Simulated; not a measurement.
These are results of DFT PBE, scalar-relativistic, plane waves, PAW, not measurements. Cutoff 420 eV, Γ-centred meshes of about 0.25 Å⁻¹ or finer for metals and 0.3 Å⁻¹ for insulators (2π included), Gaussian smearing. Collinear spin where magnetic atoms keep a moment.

All energies are static (0 K, no zero-point motion).

Compare these two cells of ScTiSe3, each relaxed at this level.

A. (ferromagnetic moments up to 0.8 μB)

Space group R32:H (No. 155). a = 6.630 Å, b = 6.630 Å, c = 10.587 Å, α = 90.00°, β = 90.00°, γ = 120.00°
```json
{"atom": "Sc", "site": "3b", "symmetry": "32", "x": "0.3333", "y": "0.6667", "z": "0.1667"}
{"atom": "Ti", "site": "3a", "symmetry": "32", "x": "0.0000", "y": "0.0000", "z": "0.0000"}
{"atom": "Se", "site": "9d", "symmetry": ".2", "x": "0.0000", "y": "0.3655", "z": "0.0000"}
```

B. (ferromagnetic moments up to 0.6 μB)

Space group P4mm (No. 99). a = 4.691 Å, b = 4.691 Å, c = 6.226 Å, α = 90.00°, β = 90.00°, γ = 90.00°
```
atom  site  symmetry       x       y       z
  Sc    1b       4mm  0.5000  0.5000  0.6258
  Ti    1a       4mm  0.0000  0.0000  0.2423
  Se    2c      2mm. 0.5000  0.0000  0.4091
  Se    1a       4mm  0.0000  0.0000  0.8618
```

Question: Which would you expect to be lower, and how large is the difference?

Answer: B is lower, by 76 meV/atom. A has space group R32 (No. 155), 26.9 Å³/atom and no gap on its mesh; B has space group P4mm (No. 99), 27.4 Å³/atom and no gap. Counting Se atoms around Sc and Ti (those within 1.25 times the shortest such distance or 1.15 times the sum of covalent radii), A has Sc 6, Ti 3 and B has Sc 4, Ti 5. In A, Sc has 6 Se at 2.75 Å; around Ti lie 3 Se at 2.42 Å; around Se lie 1 Ti at 2.42 Å and 2 Sc at 2.75 Å. In B, Sc is surrounded by 4 Se at 2.71 Å; Ti is surrounded by 1 Se at 2.37 Å and 4 Se at 2.57 Å; Se on a site of symmetry 2mm is surrounded by 2 Ti at 2.57 Å and 2 Sc at 2.71 Å; 1 more site not described. Both come from trial cells of a structure search.

The magnetic state reached may not be the lowest. Cells relaxed within their symmetry can be saddle points. Some structure types and database cells were kept out of the candidates from the start, so a known form may be missing.

Time and hardware: of two of the runs behind this (PBE cell relaxation; inputs of 5 atoms), the shorter needed 7 min of wall time and the longer 16 min, on one thread of Intel Xeon at 2.5 GHz (Skylake/Cascade Lake). Launch command: `dft run input.yaml --threads 1 --pin off --max-ram 2560MiB --backend cpu --events-out ev --progress --plain --runs-dir out`. The hosts were shared with other jobs. The program was a development build.
